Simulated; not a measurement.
## Two runs on GaAs

The structure comes from a relaxation in the same program, started in the wurtzite type, and has space group P6_3mc. Whether it is a known phase or the ground state wasn't checked.

First run: DFT, PBE, all-electron LAPW, scalar-relativistic.

Command: `dft run input.yaml --threads 1 --pin off --max-ram 3072MiB --backend cpu --events-out ev --progress --plain --runs-dir out` The run took 2.1 min on 1 thread of Intel(R) Xeon(R) Platinum 8259CL CPU @ 2.50GHz (Skylake/Cascade Lake), with other jobs on the host, peak memory 0.56 GiB.

```yaml
crystal:
  lattice:
    - [4.0498532653, 0.0, 0.0]
    - [-2.0249266326, 3.5072758094, 0.0]
    - [0.0, 0.0, 6.6748247152]
  atoms:
    - { symbol: Ga, position: [0.3333333333, 0.6666666667, 0.000952208] }
    - { symbol: Ga, position: [0.6666666667, 0.3333333333, 0.500952208] }
    - { symbol: As, position: [0.3333333333, 0.6666666667, 0.375047792] }
    - { symbol: As, position: [0.6666666667, 0.3333333333, 0.875047792] }
kpoints:
  mp_grid: { grid: [9, 9, 5] }
  band_path:
    path:
      - [0.0, 0.0, 0.0]
      - [0.5, 0.0, 0.0]
      - [0.3333333333, 0.3333333333, 0.0]
      - [0.0, 0.0, 0.0]
      - [0.0, 0.0, 0.5]
      - [0.5, 0.0, 0.5]
      - [0.3333333333, 0.3333333333, 0.5]
      - [0.0, 0.0, 0.5]
      - [0.5, 0.0, 0.5]
    npoints: 14
scf:
  occupations: { method: fermi_dirac, width: 0.05 }
hamiltonian:
  xc: pbe
  pseudopotentials: { kind: all_electron, lapw: { basis_error: 0.001 } }
output:
  forces: true
  stress: true
  eigenvalues: true
  populations: true
  dos: { projected: true, de: 0.2, e_range: [-14, 8] }
```

Result: converged; pressure 0.00 GPa; gap on the k mesh 0.18 eV (the mesh can miss the band edges); 9 SCF iterations.

A second input differs as follows:

```diff
@@ -5,5 +5,5 @@
     - [0.0, 0.0, 6.6748247152]
   atoms:
-    - { symbol: Ga, position: [0.3333333333, 0.6666666667, 0.000952208] }
+    - { symbol: Ga, position: [0.3333333333, 0.6666666667, 0.000952208], spin: 2.0 }
     - { symbol: Ga, position: [0.6666666667, 0.3333333333, 0.500952208] }
     - { symbol: As, position: [0.3333333333, 0.6666666667, 0.375047792] }
@@ -25,4 +25,5 @@
 scf:
   occupations: { method: fermi_dirac, width: 0.05 }
+  max_iter: 60
 hamiltonian:
   xc: pbe
@@ -33,4 +34,3 @@
   eigenvalues: true
   populations: true
-  dos: { projected: true, de: 0.2, e_range: [-14, 8] }
```

**Question.** What is wrong with it, and what does the program do?

**Answer.** The fault is a moment without spin polarisation. The run refused before any iteration. The log ends:
```
Error: inconsistent input (magnetization.spin_polarized): false but per-atom `spin:`, `per_species`, `initial_magnetization`, `magnetic_field`, or `spin_locking` is set
```
